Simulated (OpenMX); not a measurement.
# Al (P6/mmm) in OpenMX: further runs

Runs on Al. Level: PBE. Tasks: single point.

Program: OpenMX 3.8.5. These are calculated values, not measurements. Logs are shortened: lines on timing, memory, paths and dates and some standing lists are left out, and cuts for length are marked.

### Step 1. The structure

Symmetry: P6/mmm, No. 191, hexagonal system. Conventional cell: a = 4.365 Å, b = 4.365 Å, c = 2.754 Å, α = 90.00°, β = 90.00°, γ = 120.00°. Al (site symmetry -6m2) is surrounded by 5 Al at 2.52 to 2.75 Å.

The cell was built by a generator and needn't be a form met in nature.

### Step 2. Single point, PBE

Input file Al.dat:

```
System.CurrrentDirectory             ./
System.Name                          Al
DATA.PATH                            ./DFT_DATA13
level.of.stdout                      1
level.of.fileout                     0
Species.Number                       1
<Definition.of.Atomic.Species
  Al  Al7.0-s2p2d1           Al_PBE13
Definition.of.Atomic.Species>

Atoms.Number                         2
Atoms.SpeciesAndCoordinates.Unit     FRAC
<Atoms.SpeciesAndCoordinates
    1  Al    0.3333300000    0.6666700000    0.5000000000   1.500  1.500
    2  Al    0.6666700000    0.3333300000    0.5000000000   1.500  1.500
Atoms.SpeciesAndCoordinates>

Atoms.UnitVectors.Unit               Ang
<Atoms.UnitVectors
     4.3648608000    0.0000000000    0.0000000000
    -2.1824352000    3.7800768000    0.0000000000
     0.0000000000    0.0000000000    2.7539300000
Atoms.UnitVectors>

scf.XcType                           GGA-PBE
scf.SpinPolarization                 off
scf.ElectronicTemperature            580.226
scf.energycutoff                     300.0
scf.maxIter                          100
scf.EigenvalueSolver                 band
scf.Kgrid                            5 5 7
scf.Mixing.Type                      rmm-diisk
scf.Init.Mixing.Weight               0.05
scf.Min.Mixing.Weight                0.001
scf.Max.Mixing.Weight                0.3
scf.Mixing.History                   25
scf.Mixing.StartPulay                8
scf.criterion                        1.0e-8
scf.stress.tensor                    on
MD.Type                              nomd
```

Potentials or basis: OpenMX 2013 PBE set, Al7.0-s2p2d1, grid cutoff 300 Ry.

On the command line:

```console
openmx Al.dat -nt 1 > Al.std
```

Al.out:

```text
Required cutoff energy (Ryd) for 3D-grids = 300.0000
      Used cutoff energy (Ryd) for 3D-grids = 309.4715, 309.4716, 285.7014
  Num. of grids of a-, b-, and c-axes = 40, 40, 28

  Num.Grid1.    40
  Num.Grid2.    40
  Num.Grid3.    28

  Cell_Volume =    306.634083097973 (Bohr^3)
  GridVol     =      0.006844510783 (Bohr^3)
  Cell vectors (bohr) of the grid cell (gtv)
    gtv_a =  0.206209772257,  0.000000000000,  0.000000000000
    gtv_b = -0.103105112896,  0.178582734195,  0.000000000000
    gtv_c =  0.000000000000,  0.000000000000,  0.185863324705
    |gtv_a| =  0.206209772257
    |gtv_b| =  0.206209740938
    |gtv_c| =  0.185863324705

***********************************************************

***********************************************************
                  SCF history at MD= 1
***********************************************************

   SCF=   1  NormRD=  1.000000000000  Uele= -1.890677499238
   SCF=   2  NormRD=  0.293750805131  Uele= -1.890237570072
   SCF=   3  NormRD=  0.278589531910  Uele= -1.889887228128
   SCF=   4  NormRD=  0.199625803992  Uele= -1.887770627997
   SCF=   5  NormRD=  0.143029504095  Uele= -1.885870200497
   SCF=   6  NormRD=  0.102520326501  Uele= -1.884291464262
   SCF=   7  NormRD=  0.073533184511  Uele= -1.883030164534
   SCF=   8  NormRD=  0.052784260889  Uele= -1.882044388768
   SCF=   9  NormRD=  0.001076885583  Uele= -1.879076167712
   SCF=  10  NormRD=  0.000164604361  Uele= -1.878904990085
   SCF=  11  NormRD=  0.000012906545  Uele= -1.878891138587
   SCF=  12  NormRD=  0.000000745401  Uele= -1.878889915450
   SCF=  13  NormRD=  0.000000217494  Uele= -1.878889845890
   SCF=  14  NormRD=  0.000000002462  Uele= -1.878889845812

***********************************************************
        Total energy (Hartree) at MD = 1
***********************************************************

  Uele.         -1.878889845812

  Ukin.          1.583156598418
  UH0.         -71.672309012556
  UH1.           0.004605397443
  Una.          -2.317958300889
  Unl.           0.907102270595
  Uxc0.         -1.073067311302
  Uxc1.         -1.073067311302
  Ucore.        69.001687190034
  Uhub.          0.000000000000
  Ucs.           0.000000000000
  Uzs.           0.000000000000
  Uzo.           0.000000000000
  Uef.           0.000000000000
  UvdW           0.000000000000
  Utot.         -4.639850479560
[... 57 lines left out ...]
    6    0.00576458503690   0.00576458503690
    7    0.09185774118255   0.09185774118255
    8    0.11852947412016   0.11852947412016
    9    0.13423916779850   0.13423916779850
   10    0.27600340488766   0.27600340488766
   [... 16 higher levels ...]

   [... 85 further k-points ...]

   kloop=87
   k1=   0.00000 k2=  -0.00000 k3=   0.00000

    1   -0.51224053060563  -0.51224053060563
    2   -0.20189026926554  -0.20189026926554
    3   -0.20189009543920  -0.20189009543920
    4   -0.16844224869558  -0.16844224869558
    5   -0.08469967564426  -0.08469967564426
    6   -0.08465841709099  -0.08465841709099
    7    0.09228096961737   0.09228096961737
    8    0.16902335809021   0.16902335809021
    9    0.41484870957332   0.41484870957332
   10    0.42567540299099   0.42567540299099
   [... 16 higher levels ...]

***********************************************************
                   Mulliken populations
***********************************************************

  Total spin moment (muB)   0.000000000

                    Up spin      Down spin     Sum           Diff
      1   Al      1.500000000  1.500000000   3.000000000   0.000000000
      2   Al      1.500000000  1.500000000   3.000000000   0.000000000

 Sum of MulP: up   =     3.00000 down          =     3.00000
              total=     6.00000 ideal(neutral)=     6.00000

  Decomposed Mulliken populations

    1   Al          Up spin      Down spin     Sum           Diff
            multiple
  s           0    0.599767082  0.599767082   1.199534164   0.000000000
   sum over m      0.599767082  0.599767082   1.199534164   0.000000000
  s           1   -0.004933681 -0.004933681  -0.009867362   0.000000000
   sum over m     -0.004933681 -0.004933681  -0.009867362   0.000000000
   sum over m+mul  0.594833401  0.594833401   1.189666802   0.000000000
  px          0    0.289661611  0.289661611   0.579323223   0.000000000
  py          0    0.289694825  0.289694825   0.579389650   0.000000000
  pz          0    0.244166891  0.244166891   0.488333783   0.000000000
   sum over m      0.823523328  0.823523328   1.647046656   0.000000000
  px          1   -0.007118914 -0.007118914  -0.014237828   0.000000000
  py          1   -0.007115117 -0.007115117  -0.014230235   0.000000000
  pz          1   -0.009963998 -0.009963998  -0.019927995   0.000000000
   sum over m     -0.024198029 -0.024198029  -0.048396058   0.000000000
   sum over m+mul  0.799325299  0.799325299   1.598650597   0.000000000
  d3z^2-r^2   0    0.026154353  0.026154353   0.052308706   0.000000000
  dx^2-y^2    0    0.019436629  0.019436629   0.038873259   0.000000000
  dxy         0    0.019436839  0.019436839   0.038873679   0.000000000
  dxz         0    0.020405729  0.020405729   0.040811458   0.000000000
  dyz         0    0.020407750  0.020407750   0.040815500   0.000000000
   sum over m      0.105841301  0.105841301   0.211682601   0.000000000
   sum over m+mul  0.105841301  0.105841301   0.211682601   0.000000000

    2   Al          Up spin      Down spin     Sum           Diff
            multiple
  s           0    0.599767082  0.599767082   1.199534164   0.000000000
   sum over m      0.599767082  0.599767082   1.199534164   0.000000000
  s           1   -0.004933681 -0.004933681  -0.009867362   0.000000000
   sum over m     -0.004933681 -0.004933681  -0.009867362   0.000000000
   sum over m+mul  0.594833401  0.594833401   1.189666802   0.000000000
  px          0    0.289661611  0.289661611   0.579323223   0.000000000
  py          0    0.289694825  0.289694825   0.579389650   0.000000000
  pz          0    0.244166891  0.244166891   0.488333783   0.000000000
   sum over m      0.823523328  0.823523328   1.647046656   0.000000000
  px          1   -0.007118914 -0.007118914  -0.014237828   0.000000000
  py          1   -0.007115117 -0.007115117  -0.014230235   0.000000000
  pz          1   -0.009963998 -0.009963998  -0.019927995   0.000000000
   sum over m     -0.024198029 -0.024198029  -0.048396058   0.000000000
   sum over m+mul  0.799325299  0.799325299   1.598650597   0.000000000
  d3z^2-r^2   0    0.026154353  0.026154353   0.052308706   0.000000000
  dx^2-y^2    0    0.019436629  0.019436629   0.038873259   0.000000000
  dxy         0    0.019436839  0.019436839   0.038873679   0.000000000
  dxz         0    0.020405729  0.020405729   0.040811458   0.000000000
  dyz         0    0.020407750  0.020407750   0.040815500   0.000000000
   sum over m      0.105841301  0.105841301   0.211682601   0.000000000
   sum over m+mul  0.105841301  0.105841301   0.211682601   0.000000000

***********************************************************
       xyz-coordinates (Ang) and forces (Hartree/Bohr)
***********************************************************

<coordinates.forces
  2
    1    Al    -0.00003   2.52006   1.37696   0.000003127280  0.000072754432 -0.000000005806
    2    Al     2.18245   1.26001   1.37696  -0.000003127279 -0.000072754432  0.000000005806
coordinates.forces>

***********************************************************
       Fractional coordinates of the final structure
***********************************************************

     1     Al     0.33333000000000   0.66667000000000   0.50000000000000
     2     Al     0.66667000000000   0.33333000000000   0.50000000000000
```

Run time: 23 s. Hardware: 1 thread of Arm Neoverse V2, shared host; peak memory 0.33 GiB.

What came out:

| Quantity | Value |
| --- | --- |
| Free energy | -126.2714 eV |
| Pressure | 4.2 GPa |
| Largest force | 0.004 eV/Å |
| Band gap on the k mesh | none (metal or under the smearing width) |

Forces in eV/Å, atoms in the order of the input:
```
Al   0.000  0.004  0.000
Al   0.000 -0.004  0.000
```

Caveat: the basis of atomic orbitals isn't converged, which shifts pressures, moduli and gaps.

### Step 3. Single point, PBE

This run uses another cell than the first one, of 23.68 Å³/atom, 1.042 times its volume.

Changes to Al.dat since step 2:

```diff
@@ -19,4 +19,4 @@
 <Atoms.UnitVectors
-     4.3648608000    0.0000000000    0.0000000000
-    -2.1824352000    3.7800768000    0.0000000000
+     4.4557954000    0.0000000000    0.0000000000
+    -2.2279026000    3.8588284000    0.0000000000
      0.0000000000    0.0000000000    2.7539300000
```

Potentials or basis: OpenMX 2013 PBE set, Al7.0-s2p2d1, grid cutoff 300 Ry.

On the command line:

```console
openmx Al.dat -nt 1 > Al.std
```

Al.out:

```text
Required cutoff energy (Ryd) for 3D-grids = 300.0000
      Used cutoff energy (Ryd) for 3D-grids = 296.9689, 296.9690, 285.7014
  Num. of grids of a-, b-, and c-axes = 40, 40, 28

  Num.Grid1.    40
  Num.Grid2.    40
  Num.Grid3.    28

  Cell_Volume =    319.543590936733 (Bohr^3)
  GridVol     =      0.007132669441 (Bohr^3)
  Cell vectors (bohr) of the grid cell (gtv)
    gtv_a =  0.210505809179,  0.000000000000,  0.000000000000
    gtv_b = -0.105253136081,  0.182303207824,  0.000000000000
    gtv_c =  0.000000000000,  0.000000000000,  0.185863324705
    |gtv_a| =  0.210505809179
    |gtv_b| =  0.210505777207
    |gtv_c| =  0.185863324705

***********************************************************

***********************************************************
                  SCF history at MD= 1
***********************************************************

   SCF=   1  NormRD=  1.000000000000  Uele= -1.858571868777
   SCF=   2  NormRD=  0.275350754866  Uele= -1.858193244037
   SCF=   3  NormRD=  0.261503693015  Uele= -1.857913669341
   SCF=   4  NormRD=  0.188441280480  Uele= -1.856163199783
[... 144 lines left out ...]
   sum over m+mul  0.794710148  0.794710148   1.589420296   0.000000000
  d3z^2-r^2   0    0.026475183  0.026475183   0.052950366   0.000000000
  dx^2-y^2    0    0.018125932  0.018125932   0.036251865   0.000000000
  dxy         0    0.018125893  0.018125893   0.036251785   0.000000000
  dxz         0    0.019180078  0.019180078   0.038360156   0.000000000
  dyz         0    0.019181276  0.019181276   0.038362552   0.000000000
   sum over m      0.101088362  0.101088362   0.202176724   0.000000000
   sum over m+mul  0.101088362  0.101088362   0.202176724   0.000000000

    2   Al          Up spin      Down spin     Sum           Diff
            multiple
  s           0    0.608786222  0.608786222   1.217572444   0.000000000
   sum over m      0.608786222  0.608786222   1.217572444   0.000000000
  s           1   -0.004584732 -0.004584732  -0.009169463   0.000000000
   sum over m     -0.004584732 -0.004584732  -0.009169463   0.000000000
   sum over m+mul  0.604201490  0.604201490   1.208402981   0.000000000
  px          0    0.285960728  0.285960728   0.571921457   0.000000000
  py          0    0.285971379  0.285971379   0.571942759   0.000000000
  pz          0    0.247309728  0.247309728   0.494619457   0.000000000
   sum over m      0.819241836  0.819241836   1.638483672   0.000000000
  px          1   -0.007281660 -0.007281660  -0.014563320   0.000000000
  py          1   -0.007280097 -0.007280097  -0.014560193   0.000000000
  pz          1   -0.009969932 -0.009969932  -0.019939864   0.000000000
   sum over m     -0.024531688 -0.024531688  -0.049063377   0.000000000
   sum over m+mul  0.794710148  0.794710148   1.589420296   0.000000000
  d3z^2-r^2   0    0.026475183  0.026475183   0.052950366   0.000000000
  dx^2-y^2    0    0.018125932  0.018125932   0.036251865   0.000000000
  dxy         0    0.018125893  0.018125893   0.036251785   0.000000000
  dxz         0    0.019180078  0.019180078   0.038360156   0.000000000
  dyz         0    0.019181276  0.019181276   0.038362552   0.000000000
   sum over m      0.101088362  0.101088362   0.202176724   0.000000000
   sum over m+mul  0.101088362  0.101088362   0.202176724   0.000000000

***********************************************************
       xyz-coordinates (Ang) and forces (Hartree/Bohr)
***********************************************************

<coordinates.forces
  2
    1    Al    -0.00003   2.57257   1.37696  -0.000001372742  0.000041874926 -0.000000005196
    2    Al     2.22792   1.28626   1.37696   0.000001372738 -0.000041874926  0.000000005196
coordinates.forces>

***********************************************************
       Fractional coordinates of the final structure
***********************************************************

     1     Al     0.33333000000000   0.66667000000000   0.50000000000000
     2     Al     0.66667000000000   0.33333000000000   0.50000000000000
```

Wall time 21 s (1 thread of Arm Neoverse V2, shared host); peak memory 0.32 GiB.

Results:

```yaml
Free_energy: -126.3320 eV
Pressure: 1.6 GPa
Band_gap_on_the_k_mesh: none (metal or under the smearing width)
```

Forces on the atoms (eV/Å):
```
Al   0.000  0.002  0.000
Al   0.000 -0.002  0.000
```

Levels at points of the mesh, in eV from the Fermi level:
| k point | band 1 | band 2 | band 3 | band 4 | band 5 | band 6 | band 7 | band 8 |
| --- | --- | --- | --- | --- | --- | --- | --- | --- |
| (0.00, 0.00, 0.00) | -9.07 | -0.89 | -0.89 | -0.30 | 2.28 | 2.28 | 7.22 | 9.53 |

Caveat: the basis of atomic orbitals isn't converged, which shifts pressures, moduli and gaps.
